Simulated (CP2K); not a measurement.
Runs of CP2K 2026.2 on AlCl. The structure is cubic, space group Fm-3m (No. 225). The conventional cell has a = 5.697 Å, b = 5.697 Å, c = 5.697 Å, α = 90.00°, β = 90.00°, γ = 90.00°. Al (site symmetry m-3m) is surrounded by 6 Cl at 2.85 Å. Around Cl (site symmetry m-3m) lie 6 Al at 2.85 Å. The cell was built by a generator and needn't be a form met in nature.

| potentials or basis | quickstep method | MIXING ALPHA | ADDED_MOS | CUTOFF of the grids | gap on the mesh (eV) | pressure (GPa) |
| --- | --- | --- | --- | --- | --- | --- |
| POTENTIAL_UZH Al GTH-PBE-q3, Cl GTH-PBE-q7; TZV2P-MOLOPT-PBE-GTH basis | GPW | 0.4 | [10] | 450 Ry | 0.52 | (c) |
| POTENTIAL_UZH Al GTH-PBE-q3, Cl GTH-PBE-q7; ccGRB-D basis | GPW | 0.4 | [10] | 450 Ry | 0.11 | (a) |
| GTH_POTENTIALS Al GTH-PBE-q3, Cl GTH-PBE-q7; DZVP-MOLOPT-SR-GTH basis | GPW | 0.4 | [10] | 450 Ry | 0.51 | 5.7 |
| POTENTIAL_UZH Al GTH-PBE-q3, Cl GTH-PBE-q7; TZVP-MOLOPT-PBE-GTH basis | GPW | 0.4 | [10] | 450 Ry | 0.50 | 5.6 |
| POTENTIAL_UZH Al GTH-PBE-q3, Cl GTH-PBE-q7; DZVP-MOLOPT-PBE-GTH basis | GPW | 0.4 | [10] | 450 Ry | 0.50 | 5.7 |
| GTH_POTENTIALS Al GTH-PBE-q3, Cl GTH-PBE-q7; TZVP-MOLOPT-SR-GTH, TZVP-MOLOPT-GTH basis | GPW | 0.4 | [10] | 450 Ry | 0.49 | 5.6 |
| all electrons (GAPW); pob-TZVP-rev2 basis | GAPW | 0.2 | [10] | 500 Ry | 0.05 | 5.6 |
| all electrons (GAPW); pob-DZVP-rev2 basis | GAPW | 0.2 | [10] | 500 Ry | (b) | 6.5 |
| GTH_POTENTIALS Al GTH-PBE-q3, Cl GTH-PBE-q7; SZV-MOLOPT-SR-GTH basis | GPW | 0.4 | [3] | 450 Ry | 0.14 | 12.3 |

Alike in all rows: task single point; level PBE; no spin polarisation; cell as given; k mesh 8 × 8 × 8; smearing fermi-dirac 0.05 eV.

Problem. Fill in the values left out.

Solution. (a) 7.4; (b) 0.10; (c) 5.4.

Caveats: the basis of atomic orbitals isn't converged, which shifts pressures, moduli and gaps; a minimal basis gives rough bond lengths, pressures and levels (some runs).

A k mesh can miss the band edges.

The runs don't all hold the same shells in valence.

Timing: 9 timed runs behind this (PBE single point; inputs of 2 atoms) took 4.1 to 35 s of wall time each (median 12 s), on one thread of Arm Neoverse V2. Launch command: `OMP_NUM_THREADS=1 cp2k.psmp -i alcl_scf.inp -o alcl_scf.out`. The hosts were shared with other jobs, which can slow a run.
